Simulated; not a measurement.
Several occupations of a fcc lattice at one composition, 4 Ag, 4 Pd, 4 Pt, 4 Os. Sites, in fractions of the cell -3.979 3.979 -3.979; 3.979 3.979 3.979; 3.979 -3.979 -3.979 Å:

| cell | sites |
| --- | --- |
| all | Ag (0.25 0.25 0.50) |
| 1 | Ag (0.00 0.50 0.50), Ag (0.75 0.00 0.25), Ag (0.75 0.50 0.75), Os (0.00 0.00 0.00), Os (0.25 0.50 0.25), Os (0.50 0.75 0.75), Os (0.75 0.25 0.00), Pd (0.00 0.25 0.75), Pd (0.25 0.00 0.75), Pd (0.25 0.75 0.00), Pd (0.50 0.50 0.00), Pt (0.00 0.75 0.25), Pt (0.50 0.00 0.50), Pt (0.50 0.25 0.25), Pt (0.75 0.75 0.50) |
| 2 | Ag (0.25 0.75 0.00), Ag (0.75 0.50 0.75), Ag (0.75 0.75 0.50), Os (0.00 0.25 0.75), Os (0.50 0.25 0.25), Os (0.50 0.75 0.75), Os (0.75 0.25 0.00), Pd (0.00 0.00 0.00), Pd (0.00 0.50 0.50), Pd (0.00 0.75 0.25), Pd (0.50 0.50 0.00), Pt (0.25 0.00 0.75), Pt (0.25 0.50 0.25), Pt (0.50 0.00 0.50), Pt (0.75 0.00 0.25) |
| 3 | Ag (0.00 0.25 0.75), Ag (0.25 0.50 0.25), Ag (0.50 0.50 0.00), Os (0.00 0.50 0.50), Os (0.25 0.00 0.75), Os (0.50 0.00 0.50), Os (0.50 0.25 0.25), Pd (0.00 0.75 0.25), Pd (0.25 0.75 0.00), Pd (0.75 0.00 0.25), Pd (0.75 0.25 0.00), Pt (0.00 0.00 0.00), Pt (0.50 0.75 0.75), Pt (0.75 0.50 0.75), Pt (0.75 0.75 0.50) |

Each was relaxed without symmetry on coarser meshes and computed once more. Computed with an electronic-structure code, DFT PBE, scalar-relativistic, plane waves, PAW.

Settings: cutoff 420 eV, Γ-centred mesh 6×6×6 on the computed 16-atom cell, Gaussian smearing of 0.10 eV; no spin polarisation.

Warren–Cowley parameters of the first shell of the sublattice with most elements (negative: unlike neighbours preferred):
```json
{"cell": "1", "Ag-Os": "0.00", "Ag-Pd": "0.00", "Ag-Pt": "-0.17", "Os-Pd": "0.00", "Os-Pt": "0.00", "Pd-Pt": "0.00"}
{"cell": "2", "Ag-Os": "-0.08", "Ag-Pd": "-0.33", "Ag-Pt": "-0.08", "Os-Pd": "-0.08", "Os-Pt": "-0.33", "Pd-Pt": "-0.08"}
{"cell": "3", "Ag-Os": "0.00", "Ag-Pd": "0.00", "Ag-Pt": "0.00", "Os-Pd": "-0.17", "Os-Pt": "0.00", "Pd-Pt": "0.00"}
```

Problem. Which occupation is lowest in energy, and by how much?

Solution. Cell 1.
| cell | E − E(lowest) (meV/atom) | V (Å³/atom) |
| --- | --- | --- |
| 1 | 0.0 | 15.55 |
| 3 | 21.3 | 15.64 |
| 2 | 79.8 | 15.59 |

The final mesh leaves forces up to 0.16 eV/Å and stresses up to 0.3 GPa: the relaxation ran on a coarser mesh, so the cell's shape, its bonds and its energy belong partly to that mesh.

Spin–orbit coupling is left out, which can shift energies with elements as heavy as these. Spin polarisation was left out, and a magnetic state may lie lower.

Cost: 6 runs of about 32 core-minutes in all (earlier runs that led there not counted), on Intel Xeon 6975P-C (Granite Rapids) (shared hosts).